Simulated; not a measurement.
CuHgF, relaxation

input.yaml:

```yaml
crystal:
  lattice:
    - [-4.59960223, 0.0, 0.0]
    - [0.0, 0.0, 5.33485152]
    - [0.0, 4.62944574, 2.66742526]
  atoms:
    - { symbol: F, position: [0.75, 0.1337, 0.7342] }
    - { symbol: F, position: [0.25, 0.8679, 0.2658] }
    - { symbol: Hg, position: [0.75, 0.6725, 0.655] }
    - { symbol: Hg, position: [0.25, 0.3275, 0.345] }
    - { symbol: Cu, position: [0.0, 0.0062, 0.0] }
    - { symbol: Cu, position: [0.5, 0.0062, 0.0] }
  symmetry: { tolerance: 0.0003 }
kpoints:
  mp_grid: { grid: [4, 4, 4], shift: [0, 0, 0] }
magnetization:
  spin_polarized: false
scf:
  occupations: { method: fermi_dirac }
  lower_state_search: "off"
hamiltonian:
  pseudopotentials: { kind: paw }
  xc: pbe
basis:
  ecutwfc: 420
  fft_grid_basis: typed
relax:
  max_steps: 40
  cell: { p_target: 0.0 }
  f_tol: 0.03
output:
  forces: true
  stress: true
  eigenvalues: true
  bader: true
  populations: true
  elf: true
  write_potential: true
  volumetric_format: npy
  dos:
    e_range: [-12, 8]
    de: 0.05
    projected: { site_lists: { Cu: [Cu], F: [F], Hg: [Hg] } }
  write_density: true
checkpoint:
  read: saved_state
```

Run with:

```bash
dft run input.yaml --threads 2 --pin off --max-ram 2560MiB --backend cpu --events-out ev --progress --plain --runs-dir out
```

Origin of the cell: a known structure type with other elements, at an estimated volume, so it need not be a known compound.

The smearing width isn't typed, so it takes its default of 0.1 eV.

The saved state is a converged single point of the same cell.

Steps («new basis» is an SCF on plane waves selected anew at the same cell):

```
step  ΔF (meV/atom)  max force component (eV/Å)  P (GPa)  volume (Å³)  SCF iterations   step was
   1            0.0                       5.126    20.97       113.60               7   accepted
   2         -199.5                       2.986    11.06       125.37               9   accepted
   3         -321.5                       0.897     2.74       136.42               9   accepted
   4         -348.6                       0.282    -0.15       137.06               9   accepted
   5         -359.1                       0.203     0.19       131.42               9   accepted
   6         -370.4                       0.105     0.01       125.68               9   accepted
   7         -376.0                       0.091     0.37       119.41               9   accepted
   8         -376.6                       0.057     0.10       119.37               7   accepted
   9         -377.4                       0.043     0.19       117.01               8   accepted
  10         -377.2                       0.017     0.01       118.08               7   accepted
  11         -405.6                       0.027     2.07       118.08              10  new basis
  12         -425.9                       0.127     0.96       120.95               8   accepted
  13         -434.4                       0.162     0.11       124.96               9   accepted
  14         -434.6                       0.144    -0.38       128.28               8   accepted
  15         -435.1                       0.047     0.19       128.41               7   accepted
  16         -434.9                       0.001     0.00       128.91               7   accepted
  17         -446.4                       0.010     0.54       128.91              10  new basis
  18         -450.8                       0.026     0.49       129.62               8   accepted
  19         -450.6                       0.029    -0.08       134.04               8   accepted
  20         -450.6                       0.005     0.01       134.51               7   accepted
  21         -450.4                       0.002     0.01       134.92               8   accepted
  22         -453.2                       0.006     0.10       134.92              10  new basis
  23         -453.3                       0.002     0.04       135.66               8   accepted
  24         -453.3                       0.001     0.01       136.13               8   accepted
  25         -453.6                       0.000     0.01       136.13               8  new basis
```

Before:

Space group Ama2 (No. 40); the run's cell has a = 4.600 Å, b = 5.335 Å, c = 5.343 Å, α = 60.05°, β = 90.00°, γ = 90.00°. Shortest distances: Cu–F 1.68 Å, Cu–Cu 2.30 Å, F–Hg 2.69 Å, Cu–Hg 3.24 Å, F–F 3.37 Å.

The relaxed structure.

Space group Cmcm (No. 63); the run's cell has a = 6.214 Å, b = 6.492 Å, c = 4.682 Å, α = 46.11°, β = 90.00°, γ = 90.00°. Shortest distances: Cu–F 1.87 Å, Cu–Hg 2.91 Å, Cu–Cu 3.11 Å, F–Hg 3.24 Å.

```xyz
6
Lattice="-6.2137 0.0000 0.0000 0.0000 0.0000 6.4921 0.0000 3.3746 3.2460" Properties=species:S:1:pos:R:3 pbc="T T T"
F    -4.6603    2.3276    3.2612
F    -1.5534    1.0470    6.5072
Hg   -4.6603    2.4577    6.5071
Hg   -1.5534    0.9170    3.2611
Cu    0.0000    0.0000    0.0152
Cu   -3.1069    0.0000    0.0152
```

| Property | Result |
| --- | --- |
| Free energy lowered by | 453.6 meV/atom |
| Volume change | 19.84 % |
| Final pressure | 0.01 GPa |
| Relaxation steps listed | 25 |
| Gap on the mesh | 0.83 eV |

Caveats: no dispersion correction, so spacings can come out too large where layers or molecules are weakly bound; no spin-orbit coupling, though heavy elements are present; the given cell is far from equilibrium, with atoms too close or a volume far off; the relaxation held the start's symmetry, so the end may be a saddle point.

The run took 3.5 min on 2 threads of Arm Neoverse V2 (shared host), peak memory 0.48 GiB, from a saved density.
